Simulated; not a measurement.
# Thickness series of a TiC/GaN/TiC junction, part 4 of 6

How fast does the current through TiC/GaN/TiC fall with each added layer? Both electrodes are TiC rock salt(111); the barrier is GaN wurtzite(0001) (whole bilayers). In the first transport cell, after relaxation, the nearest pair of electrode and barrier is Ti–N at 2.04 Å, along the normal, at the lower face and Ti–Ga at 2.92 Å, at a slant, at the upper one. All share a net of side 3.22 Å, which strains the lower electrode by +5.2 % and the barrier by +0.0 %, against typed lattice constants near PBE's. The first steps treat the bulk electrodes alone.

PBE DFT, plane waves, PAW files (the session's first sound run).

So far, transmission at the Fermi level (a spin, zone mean): step 4 (transmission over a wide range of energy) 3.6e-4.

The structure was built from a prototype and need not be the compound's stable phase.

### Step 5. Conductance, atomic planes in the barrier 4, gap between the electrodes 7.61 Å

Level of this step: PBE DFT, plane waves, PAW files; ballistic transmission by layer matching between semi-infinite leads.

System of this step: TiC/GaN/TiC. The cell holds 34 atoms: 16 Ti, 14 C, 2 N and 2 Ga. Cell: a = 3.220 Å, b = 3.220 Å, c = 54.813 Å, α = 90.0°, β = 90.0°, γ = 120.0°. Regions: left electrode, 15 atoms (8 Ti and 7 C); barrier, 4 atoms (2 N and 2 Ga); right electrode, 15 atoms (8 Ti and 7 C). Vacuum lies along c.

The conductance needs T(E) within ten thermal energies of the Fermi level, on steps under 1.5 kT, and a finer mesh (30×30), since the current can rest on few wavevectors.

input.yaml

```yaml
crystal:
  lattice:
    - [3.22, 0.0, 0.0]
    - [-1.61, 2.7886018002, 0.0]
    - [0.0, 0.0, 54.8131560231]
  atoms:
    - { symbol: Ti, position: [0.33333333, 0.66666667, 0.1277065673] }
    - { symbol: C, position: [0.66666667, 0.33333333, 0.1498495813] }
    - { symbol: Ti, position: [0.0, 0.0, 0.1719925953] }
    - { symbol: C, position: [0.33333333, 0.66666667, 0.1941356092] }
    - { symbol: Ti, position: [0.66666667, 0.33333333, 0.2162786232] }
    - { symbol: C, position: [0.0, 0.0, 0.2384216371] }
    - { symbol: Ti, position: [0.33333333, 0.66666667, 0.2605646511] }
    - { symbol: C, position: [0.66666667, 0.33333333, 0.2827076651] }
    - { symbol: Ti, position: [0.0, 0.0, 0.304850679] }
    - { symbol: C, position: [0.33333333, 0.66666667, 0.326993693] }
    - { symbol: Ti, position: [0.66666667, 0.33333333, 0.349136707] }
    - { symbol: C, position: [0.0, 0.0, 0.3712797209] }
    - { symbol: Ti, position: [0.33333333, 0.66666667, 0.3934227349] }
    - { symbol: C, position: [0.66666667, 0.33333333, 0.4155657489] }
    - { symbol: Ti, position: [0.0, 0.0, 0.4299691925] }
    - { symbol: "N", position: [0.0, 0.0, 0.4671393808] }
    - { symbol: Ga, position: [0.33333333, 0.66666667, 0.4788807056] }
    - { symbol: "N", position: [0.33333333, 0.66666667, 0.5149873182] }
    - { symbol: Ga, position: [0.0, 0.0, 0.5278002174] }
    - { symbol: Ti, position: [0.33333333, 0.66666667, 0.5687876082] }
    - { symbol: C, position: [0.66666667, 0.33333333, 0.5844342511] }
    - { symbol: Ti, position: [0.0, 0.0, 0.6065772651] }
    - { symbol: C, position: [0.33333333, 0.66666667, 0.6287202791] }
    - { symbol: Ti, position: [0.66666667, 0.33333333, 0.650863293] }
    - { symbol: C, position: [0.0, 0.0, 0.673006307] }
    - { symbol: Ti, position: [0.33333333, 0.66666667, 0.695149321] }
    - { symbol: C, position: [0.66666667, 0.33333333, 0.7172923349] }
    - { symbol: Ti, position: [0.0, 0.0, 0.7394353489] }
    - { symbol: C, position: [0.33333333, 0.66666667, 0.7615783629] }
    - { symbol: Ti, position: [0.66666667, 0.33333333, 0.7837213768] }
    - { symbol: C, position: [0.0, 0.0, 0.8058643908] }
    - { symbol: Ti, position: [0.33333333, 0.66666667, 0.8280074047] }
    - { symbol: C, position: [0.66666667, 0.33333333, 0.8501504187] }
    - { symbol: Ti, position: [0.0, 0.0, 0.8722934327] }
kpoints:
  mp_grid: { grid: [12, 12, 1] }
scf:
  occupations: { method: fermi_dirac, width: 0.1 }
  max_iter: 150
hamiltonian:
  xc: pbe
output:
  transmission:
    kmesh: [30, 30]
    e_range: [-0.26, 0.27]
    de: 0.0375
    leads: [[6, 8], [26, 28]]
```

The run is started by

```console
$ dft run input.yaml --threads 4 --pin off --max-ram 12288MiB --backend cpu --events-out ev --progress --plain --runs-dir out
```

Numbers of over 12 decimals in the logs are rounded to 6 here.

The program printed:

```text
[...]
Crystal: 34 atoms, lattice volume = 492.184 Å³
Basis set: ecut = 420 eV, 9807 PW (Γ)
Bands: 176, of which v1, the nominal top of the filled ones, is band 142 counted from 1 (141 counted from 0)
Symmetry: 6 space group operations
[...]
k-points: 19 of 144 (time reversal used)
[...]
SCF iter   1: F=—  HF=-51863.024141 eV  |F-HF|=—  |Δ(HF+E_count)|=         —  Δρ=1.10e-2  dr2=5.03e1  ethr=1.77e-3  ⟨swp⟩=6.1  Hψ=13648  notcnv=0
[...]
SCF iter  12: F=-51862.792061 eV  HF=-51862.792061 eV  |F-HF|=9.44e-9  |Δ(HF+E_count)|=   1.67e-9  Δρ=6.67e-7  dr2=1.42e-8  ethr=3.52e-11  ⟨swp⟩=9.1  Hψ=8966  notcnv=0
SCF 1 converged in 12 iterations: F = -51862.792061 eV  dr2 = 1.42e-8
[...]
transmission: 303 of 3003 steps passed
transmission: 608 of 3003 steps passed
[...]
transmission: 3003 of 3003 steps passed
SCF converged after 12 iterations
Free energy (F): -51862.792061 eV
[...]
Internal energy: -51862.299067 eV  (E = F + TS)
E sigma→0 (E₀):  -51862.545564 eV
Entropy (-TS):   -0.492994 eV (-14.500 meV/atom)
Fermi energy:    9.539696 eV
[...]
--- Band table (eV; the first three rows and the last of 19) ---
  k-point 0: bands = [... 138 lower, 9.6269, 9.8524, 9.8524, 9.8545, 9.8545, 10.0492, 10.1171, 10.1312, ... 30 higher]
  k-point 1: bands = [... 138 lower, 9.4478, 9.5501, 9.6429, 9.7914, 9.8274, 9.8436, 9.8610, 10.0756, ... 30 higher]
  k-point 2: bands = [... 138 lower, 9.2244, 9.2736, 9.3213, 9.4106, 9.4299, 9.8483, 9.8812, 9.9872, ... 30 higher]
  k-point 18: bands = [... 138 lower, 8.2415, 9.4053, 9.4548, 9.4548, 9.8667, 9.8668, 10.0460, 10.4685, ... 30 higher]
--- Transmission ---
  basis      : 85 plane waves across, 33 finite elements along
  points     : 91, standing for a mesh of 30 x 30
  filling    : by the input's occupations and mesh, since the crystals that have channels conduct as metals do. If one of these is a semiconductor, that mesh has misplaced its level
[...]
crystal 0  : C1Ti1, at the sites [6, 8], period 2.4275 Å, over 16.99 Å; its Hamiltonian steps by up to 3.3 meV
[...]
filled         : 33.0 meV under the level at which it is neutral
    channels       : 4.366667e-1 a spin
    conductance    : 3.7202e14 S/m² at 300 K; may be off by some 0.0 % by where its bands' edges are placed, 8.8 % from the k-mesh, 5.2 % from the distance to neutral
    slowest decay  : 0.0029 /Å at (0.3667, 0.0000)
[...]
filled         : 28.0 meV under the level at which it is neutral
    channels       : 4.566667e-1 a spin
[...]
slowest decay  : 0.0150 /Å at (0.1333, 0.0333)
  junction   : crystal 0 to crystal 1, 16.79 to 38.03 Å
    transmission   : 1.101304e-3 a spin
    conductance    : 1.0206e12 S/m² at 300 K (9.0706e11 on every other point, 1.0375e12 on every other energy)
    error estimate : 1.7 % from the energy spacing and 0.3 % from band edges of the leads and from resonances (wavevectors taken as independent; lower de), 15.0 % from the k-mesh, 9.8 % from the steps of its leads' Hamiltonians or their offsets (lay more layers), 15.3 % from the distance to neutral
    resistance     : 9.7717e-1 Ω µm² beyond half of each lead's own
```

Wall time 3 min (4 threads of Arm Neoverse V1, shared host); peak memory 2.7 GiB.

This step gave:

* free energy: -51862.7921 eV
* Fermi energy: 9.540 eV
* transmission at the Fermi level (a spin, zone mean): 0.001101
* channels of the lower lead: 0.4367
* channels of the upper lead: 0.4567
* potential step in the lower lead: 3.3 meV
* ballistic conductance of the lower lead: 3.72e14 S/m²
* potential step in the upper lead: 5.8 meV
* ballistic conductance of the upper lead: 3.76e14 S/m²
* junction conductance: 1.02e12 S/m²
* error estimates by source, in the log's order: 1.7, 0.3, 15, 9.8, 15.3 %
* resistance-area product beyond the leads: 0.9772 Ω um²

One spin. Transmission, zone mean against energy, zero at the Fermi level:

| energy (eV) | transmission, zone mean |
| --- | --- |
| -0.260 | 0.00362 |
| -0.223 | 0.00232 |
| -0.185 | 0.00248 |
| -0.147 | 0.00188 |
| -0.110 | 0.00134 |
| -0.072 | 0.00137 |
| -0.035 | 8.3e-4 |
| 0.003 | 0.00110 |
| 0.040 | 0.00134 |
| 0.077 | 0.00163 |
| 0.115 | 0.00225 |
| 0.152 | 0.00236 |
| 0.190 | 0.00275 |
| 0.228 | 0.00408 |
| 0.265 | 0.00488 |

One spin. Table of open channels, zone mean by energy, zero at the Fermi level:

| energy (eV) | lower lead | upper lead |
| --- | --- | --- |
| -0.260 | 0.283 | 0.283 |
| -0.223 | 0.257 | 0.243 |
| -0.185 | 0.29 | 0.277 |
| -0.147 | 0.317 | 0.317 |
| -0.110 | 0.343 | 0.33 |
| -0.072 | 0.303 | 0.337 |
| -0.035 | 0.41 | 0.423 |
| 0.003 | 0.437 | 0.457 |
| 0.040 | 0.45 | 0.45 |
| 0.077 | 0.477 | 0.483 |
| 0.115 | 0.523 | 0.51 |
| 0.152 | 0.503 | 0.477 |
| 0.190 | 0.557 | 0.557 |
| 0.228 | 0.583 | 0.583 |
| 0.265 | 0.633 | 0.647 |

Transmission over k1 and k2. At 0.0025 eV from the Fermi level.

Ten even steps from '_' (0.00 × 1e-2) to '@' (2.02 × 1e-2), each cell a mean:
```
________..______________..__________________________________
__________..____________....________________________________
__..________..____________..______....______________________
____....______..__________..______....______________________
__________..__....__________..__....________________________
____________......__________........________________________
____________________________________________________________
____________________________________________________________
__......______________..**----**..______________......______
________......__________--==##**==..________........________
______________....______**==%%@@##--++______....____________
____________......______..::++####++--..______......________
________......______________::++==--++________________....__
______________________________....__::______________________
____________________________________________________________
__________________________....______________..______________
__________________________........__________........________
________________________....____....__________..____....____
________________________....______..____________..______..__
__________________________________....____________..________
____________________________________..______________..______
____________________________________________________________
```
Columns: k1 (b1) from -0.5 to 0.467; rows upwards: k2 (b2) from -0.5 to 0.467.

G = 1.0e12 S/m² (1/G = 0.980 Ω µm²). The largest error estimate is 15 %, from the leads' distance from neutrality. In the worse lead the potential repeats within 5.8 meV, which the program lets pass, though it still puts 9.8 % of error on the junction's conductance through them. By hand, Landauer's formula with T at one energy: G = (e²/h) ΣT / A = 3.874e-5 S × 0.00220 / 8.979 Å² = 9.5e11 S/m², with T summed over both spins. The printed value averages T over the Fermi window and is 1.1 times this.

### Step 6. Conductance, 38 atoms

System of this step: TiC/GaN/TiC. The cell holds 38 atoms: 16 Ti, 14 C, 4 N and 4 Ga. Cell: a = 3.220 Å, b = 3.220 Å, c = 60.057 Å, α = 90.0°, β = 90.0°, γ = 120.0°. Regions: left electrode, 15 atoms (8 Ti and 7 C); barrier, 8 atoms (4 N and 4 Ga); right electrode, 15 atoms (8 Ti and 7 C). Vacuum lies along c.

Barrier layers are added or taken out in the middle, and the relaxed faces stay.

input.yaml

```yaml
crystal:
  lattice:
    - [3.22, 0.0, 0.0]
    - [-1.61, 2.7886018002, 0.0]
    - [0.0, 0.0, 60.0567161436]
  atoms:
    - { symbol: Ti, position: [0.33333333, 0.66666667, 0.1165564894] }
    - { symbol: C, position: [0.66666667, 0.33333333, 0.1367661938] }
    - { symbol: Ti, position: [0.0, 0.0, 0.1569758982] }
    - { symbol: C, position: [0.33333333, 0.66666667, 0.1771856026] }
    - { symbol: Ti, position: [0.66666667, 0.33333333, 0.1973953069] }
    - { symbol: C, position: [0.0, 0.0, 0.2176050113] }
    - { symbol: Ti, position: [0.33333333, 0.66666667, 0.2378147157] }
    - { symbol: C, position: [0.66666667, 0.33333333, 0.2580244201] }
    - { symbol: Ti, position: [0.0, 0.0, 0.2782341245] }
    - { symbol: C, position: [0.33333333, 0.66666667, 0.2984438288] }
    - { symbol: Ti, position: [0.66666667, 0.33333333, 0.3186535332] }
    - { symbol: C, position: [0.0, 0.0, 0.3388632376] }
    - { symbol: Ti, position: [0.33333333, 0.66666667, 0.359072942] }
    - { symbol: C, position: [0.66666667, 0.33333333, 0.3792826464] }
    - { symbol: Ti, position: [0.0, 0.0, 0.3924285233] }
    - { symbol: "N", position: [0.0, 0.0, 0.4263533774] }
    - { symbol: Ga, position: [0.33333333, 0.66666667, 0.4370695656] }
    - { symbol: "N", position: [0.33333333, 0.66666667, 0.4700237049] }
    - { symbol: Ga, position: [0.0, 0.0, 0.4807036607] }
    - { symbol: "N", position: [0.0, 0.0, 0.5136669943] }
    - { symbol: Ga, position: [0.33333333, 0.66666667, 0.5243763303] }
    - { symbol: "N", position: [0.33333333, 0.66666667, 0.557333842] }
    - { symbol: Ga, position: [0.0, 0.0, 0.5690280451] }
    - { symbol: Ti, position: [0.33333333, 0.66666667, 0.6064368212] }
    - { symbol: C, position: [0.66666667, 0.33333333, 0.6207173536] }
    - { symbol: Ti, position: [0.0, 0.0, 0.640927058] }
    - { symbol: C, position: [0.33333333, 0.66666667, 0.6611367624] }
    - { symbol: Ti, position: [0.66666667, 0.33333333, 0.6813464668] }
    - { symbol: C, position: [0.0, 0.0, 0.7015561712] }
    - { symbol: Ti, position: [0.33333333, 0.66666667, 0.7217658755] }
    - { symbol: C, position: [0.66666667, 0.33333333, 0.7419755799] }
    - { symbol: Ti, position: [0.0, 0.0, 0.7621852843] }
    - { symbol: C, position: [0.33333333, 0.66666667, 0.7823949887] }
    - { symbol: Ti, position: [0.66666667, 0.33333333, 0.8026046931] }
    - { symbol: C, position: [0.0, 0.0, 0.8228143974] }
    - { symbol: Ti, position: [0.33333333, 0.66666667, 0.8430241018] }
    - { symbol: C, position: [0.66666667, 0.33333333, 0.8632338062] }
    - { symbol: Ti, position: [0.0, 0.0, 0.8834435106] }
kpoints:
  mp_grid: { grid: [12, 12, 1] }
scf:
  occupations: { method: fermi_dirac, width: 0.1 }
  max_iter: 150
hamiltonian:
  xc: pbe
output:
  transmission:
    kmesh: [30, 30]
    e_range: [-0.26, 0.27]
    de: 0.0375
    leads: [[6, 8], [30, 32]]
```

The program printed:

```text
[...]
Crystal: 38 atoms, lattice volume = 539.267 Å³
Basis set: ecut = 420 eV, 10737 PW (Γ)
Bands: 198, of which v1, the nominal top of the filled ones, is band 160 counted from 1 (159 counted from 0)
Symmetry: 6 space group operations
[...]
k-points: 19 of 144 (time reversal used)
[...]
SCF iter   1: F=—  HF=-60198.708777 eV  |F-HF|=—  |Δ(HF+E_count)|=         —  Δρ=8.11e-3  dr2=2.54e1  ethr=1.77e-3  ⟨swp⟩=6.2  Hψ=15261  notcnv=0
[...]
SCF iter  12: F=-60198.607361 eV  HF=-60198.607361 eV  |F-HF|=1.22e-8  |Δ(HF+E_count)|=   4.80e-9  Δρ=7.35e-7  dr2=1.93e-8  ethr=3.13e-11  ⟨swp⟩=9.8  Hψ=9893  notcnv=0
SCF 1 converged in 12 iterations: F = -60198.607361 eV  dr2 = 1.93e-8
[...]
transmission: 357 of 3549 steps passed
transmission: 716 of 3549 steps passed
[...]
transmission: 3549 of 3549 steps passed
SCF converged after 12 iterations
Free energy (F): -60198.607361 eV
[...]
Internal energy: -60198.112617 eV  (E = F + TS)
E sigma→0 (E₀):  -60198.359989 eV
Entropy (-TS):   -0.494743 eV (-13.020 meV/atom)
Fermi energy:    9.638752 eV
[...]
--- Band table (eV; the first three rows and the last of 19) ---
  k-point 0: bands = [... 156 lower, 9.7285, 9.9517, 9.9517, 9.9522, 9.9522, 10.1349, 10.2093, 10.2316, ... 34 higher]
  k-point 1: bands = [... 156 lower, 9.5503, 9.6421, 9.7453, 9.8792, 9.9248, 9.9430, 9.9643, 10.1700, ... 34 higher]
  k-point 2: bands = [... 156 lower, 9.3420, 9.3714, 9.4371, 9.5085, 9.5329, 9.9434, 9.9821, 10.0713, ... 34 higher]
  k-point 18: bands = [... 156 lower, 8.3523, 9.4867, 9.5538, 9.5539, 9.9657, 9.9659, 10.1730, 10.5232, ... 34 higher]
--- Transmission ---
  basis      : 85 plane waves across, 39 finite elements along
  points     : 91, standing for a mesh of 30 x 30
[...]
filled         : 33.8 meV under the level at which it is neutral
    channels       : 4.366667e-1 a spin
[...]
slowest decay  : 0.0103 /Å at (0.3667, 0.0000)
[...]
filled         : 27.3 meV under the level at which it is neutral
    channels       : 4.566667e-1 a spin
[...]
slowest decay  : 0.0153 /Å at (0.1333, 0.0333)
  junction   : crystal 0 to crystal 1, 16.63 to 43.27 Å
    transmission   : 1.675626e-4 a spin
[...]
resistance     : 6.9465e0 Ω µm² beyond half of each lead's own
```

The job ended after 4 min (4 threads; peak memory 3.1 GiB).

This step gave:

```
free energy                                         : -60198.6074 eV
Fermi energy                                        : 9.639 eV
transmission at the Fermi level (a spin, zone mean) : 1.68e-4
potential step in the lower lead                    : 3.7 meV
ballistic conductance of the lower lead             : 3.71e14 S/m²
potential step in the upper lead                    : 6.3 meV
junction conductance                                : 1.44e11 S/m²
error estimates by source, in the log's order       : 1.3, 2, 21, 10.7, 5.8 %
resistance-area product beyond the leads            : 6.947 Ω um²
```

One spin. Transmission, zone mean against energy, zero at the Fermi level:

| energy (eV) | transmission, zone mean |
| --- | --- |
| -0.260 | 2.8e-4 |
| -0.223 | 2.5e-4 |
| -0.185 | 2.3e-4 |
| -0.147 | 2.5e-4 |
| -0.110 | 2.3e-4 |
| -0.072 | 1.6e-4 |
| -0.035 | 1.3e-4 |
| 0.003 | 1.7e-4 |
| 0.040 | 1.7e-4 |
| 0.077 | 1.7e-4 |
| 0.115 | 2.8e-4 |
| 0.152 | 1.9e-4 |
| 0.190 | 1.4e-4 |
| 0.228 | 1.3e-4 |
| 0.265 | 1.3e-4 |

One spin. Open channels, zone mean against energy, zero at the Fermi level:

| energy (eV) | lower lead | upper lead |
| --- | --- | --- |
| -0.260 | 0.303 | 0.283 |
| -0.223 | 0.257 | 0.243 |
| -0.185 | 0.29 | 0.277 |
| -0.147 | 0.317 | 0.317 |
| -0.110 | 0.343 | 0.33 |
| -0.072 | 0.303 | 0.337 |
| -0.035 | 0.41 | 0.437 |
| 0.003 | 0.437 | 0.457 |
| 0.040 | 0.45 | 0.45 |
| 0.077 | 0.477 | 0.49 |
| 0.115 | 0.523 | 0.51 |
| 0.152 | 0.503 | 0.477 |
| 0.190 | 0.543 | 0.557 |
| 0.228 | 0.583 | 0.583 |
| 0.265 | 0.633 | 0.647 |

Transmission over k1 and k2. At 0.0025 eV from the Fermi level.

Values in units of 1e-3, 12 rows by 16 columns, each cell a mean:
```
0.0 0.0 0.0 0.0 0.0 0.0 0.0 0.0 0.0 0.0 0.0 0.0 0.0 0.0 0.0 0.0
0.0 0.0 0.0 0.0 0.0 0.0 0.0 0.0 0.0 0.1 0.0 0.0 0.0 0.0 0.0 0.0
0.0 0.0 0.0 0.0 0.0 0.0 0.0 0.0 0.0 0.0 0.0 0.0 0.0 0.0 0.0 0.0
0.0 0.0 0.0 0.0 0.0 0.0 0.0 0.0 0.1 0.0 0.0 0.0 0.0 0.0 0.0 0.0
0.0 0.0 0.0 0.0 0.0 0.1 1.5 2.1 1.2 0.3 0.0 0.0 0.0 0.0 0.0 0.0
0.0 0.0 0.0 0.0 0.0 0.1 1.9 3.9 4.7 2.1 0.2 0.0 0.0 0.0 0.0 0.0
0.0 0.0 0.0 0.0 0.0 0.0 0.3 2.2 3.8 2.7 1.1 0.0 0.0 0.0 0.0 0.0
0.0 0.0 0.0 0.0 0.0 0.0 0.0 0.1 0.7 1.2 0.2 0.0 0.0 0.0 0.0 0.0
0.0 0.0 0.0 0.0 0.0 0.0 0.0 0.0 0.1 0.0 0.0 0.0 0.0 0.0 0.0 0.0
0.0 0.0 0.0 0.0 0.0 0.0 0.0 0.0 0.0 0.0 0.0 0.0 0.0 0.0 0.0 0.0
0.0 0.0 0.0 0.0 0.0 0.0 0.0 0.0 0.0 0.0 0.0 0.0 0.0 0.0 0.0 0.0
0.0 0.0 0.0 0.0 0.0 0.0 0.0 0.0 0.0 0.0 0.0 0.0 0.0 0.0 0.0 0.0
```
Columns: k1 (b1) from -0.5 to 0.467; rows upwards: k2 (b2) from -0.5 to 0.467.

G = 1.4e11 S/m² (1/G = 6.95 Ω µm²), 0.14 times the step before of this kind. The largest error estimate is 21 %, from the mesh across the current. In the worse lead the potential repeats within 6.3 meV, which the program lets pass, though it still puts 11 % of error on the junction's conductance through them.

[end of part 4 of 6]

[Logs are printed without paths, hosts, clocks, repeated set-up lines and the standing remarks that a program may print on its own settings, such as how far it seeks lower states.]

[Hosts, paths, dates, database ids (printed as entryN), source tags and the programs' standing remarks are cut or masked in the printed files.]
